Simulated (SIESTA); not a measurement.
Runs of SIESTA 5.4.2 on TiSe. The structure is cubic, space group Pm-3m (No. 221). Conventional cell: a = 3.403 Å, b = 3.403 Å, c = 3.403 Å, α = 90.00°, β = 90.00°, γ = 90.00°. Ti (site symmetry m-3m) has 8 Se at 2.95 Å as nearest neighbours. Se (site symmetry m-3m) is surrounded by 8 Ti at 2.95 Å. The cell comes from a database or a generator and needn't be the stable form of this composition.

| task | level | potentials or basis | spin | U | fixed moment (μB) | hubbard projector method | U from the first cycle | broadening (eV) | window from (eV) | window to (eV) | gap on the mesh (eV) | pressure (GPa) | moment (μB) |
| --- | --- | --- | --- | --- | --- | --- | --- | --- | --- | --- | --- | --- | --- |
| atomic charges | AM05+U | PseudoDojo 0.4 standard (PBEsol files), DZP (energy shift 0.002 Ry) | collinear, random start | Ti d U = 1 eV | 0.0 | 1 | yes | - | - | - | - | (a) | 0.00 |
| single point | PBEsol+U | PseudoDojo 0.4 standard (PBEsol files), DZP (energy shift 0.002 Ry) | collinear, ferromagnetic start | Ti d U = 5 eV | - | 2 | - | - | - | - | none | -11.3 | 0.15 |
| atomic charges | PBE+U | PseudoDojo 0.4 standard (PBE files), SZP (energy shift 0.002 Ry) | collinear, zero start | Ti d U = 8 eV | - | 1 | - | - | - | - | none | 1.8 | 0.00 |
| density of states | PBEsol+U | PseudoDojo 0.4 standard (PBEsol files), DZ (energy shift 0.002 Ry) | collinear, random start | Ti d U = 5 eV | - | 1 | yes | 0.05 eV | -25 eV | 5 eV | none | -10.1 | 0.00 |
| band structure | LDA | PseudoDojo 0.4 standard (LDA files), DZP (energy shift 0.002 Ry) | collinear, ferromagnetic start | - | - | - | - | - | - | - | none | (b) | 0.00 |
| single point | LDA+U | PseudoDojo 0.4 standard (LDA files), DZP (energy shift 0.002 Ry) | collinear, ferromagnetic start | Ti d U = 6.2 eV | 0.0 | 1 | yes | - | - | - | - | -8.5 | 0.00 |

Alike in all rows: cell as given; k mesh 6 × 6 × 6; smearing fermi-dirac 0.05 eV; grid cutoff 800 Ry; energy shift 0.002 Ry.

Question: Estimate the missing entries.

Answer: (a) -13.8; (b) -17.5.

Caveats: the basis of atomic orbitals isn't converged, which shifts pressures, moduli and gaps; semicore shells carry a single zeta, which can move pressures by several GPa and volumes by a few percent (some runs); the total moment is fixed, so each spin has its own Fermi level (some runs); the potentials were made for another functional, which shifts forces and pressure (some runs); the basis has no polarisation orbitals (some runs); so large a pressure means that the cell lies far from this level's equilibrium, or that cutoff or potentials fall short (some runs).

A k mesh can miss the band edges, and the runs leave out spin-orbit coupling on Se.

A gap of «none» marks a metal or a gap under the smearing width.

Timing: 6 timed runs behind this (inputs of 2 atoms) needed 1.8 to 12 min of wall time each (median 4.8 min), on one thread of Arm Neoverse V1. For example: LDA band structure, 2.3 min; LDA+U single point, 8.3 min; PBEsol+U single point, 12 min. Each time covers all that its run computed. The hosts were shared, so the times are rough.
